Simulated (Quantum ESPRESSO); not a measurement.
TlRu3:

```
CELL_PARAMETERS angstrom
0.00000 3.36318 3.36318
3.36318 0.00000 3.36318
3.36318 3.36318 0.00000
ATOMIC_POSITIONS crystal
Tl 0.00000 0.00000 0.00000
Ru 0.75000 0.75000 0.75000
Ru 0.25000 0.25000 0.25000
Ru 0.50000 0.50000 0.50000
```

The cell was built by a generator and needn't be a form met in nature.

Base run:

| Quantity | Value |
| --- | --- |
| Program | Quantum ESPRESSO 7.5 |
| Functional | PBE |
| Potentials or basis | SSSP 1.3 efficiency PBE |
| Cutoff | 816 eV |
| Density cutoff | 5987 eV |
| k mesh | 7 × 7 × 7 |
| Occupations | fermi-dirac, width 0.05 eV |
| Spin | no spin polarisation |

Its results: band gap on the k mesh none (metal or under the smearing width); pressure -23.4 GPa.

Problem. The run is repeated on the same cell with these changes: functional from PBE to B86bPBE; cutoff from 816 eV to 1225 eV; density cutoff from 5987 eV to 8980 eV; other keys from none to startingwfc = random; ecut_scale = 1.5. What comes out?

Solution. Band gap on the k mesh none (metal or under the smearing width); pressure -21.9 GPa.

Caveats: so large a pressure means that the cell lies far from this level's equilibrium, or that cutoff or potentials fall short; the potentials were made for another functional, which shifts forces and pressure (some runs).

Wall-clock times with 4 atoms in the input: PBE single point, 48 s; B86bPBE single point, 3.2 min. They ran on one thread of AMD EPYC 9R14 (Zen 4). Each time covers all that its run computed. The hosts were shared with other jobs.
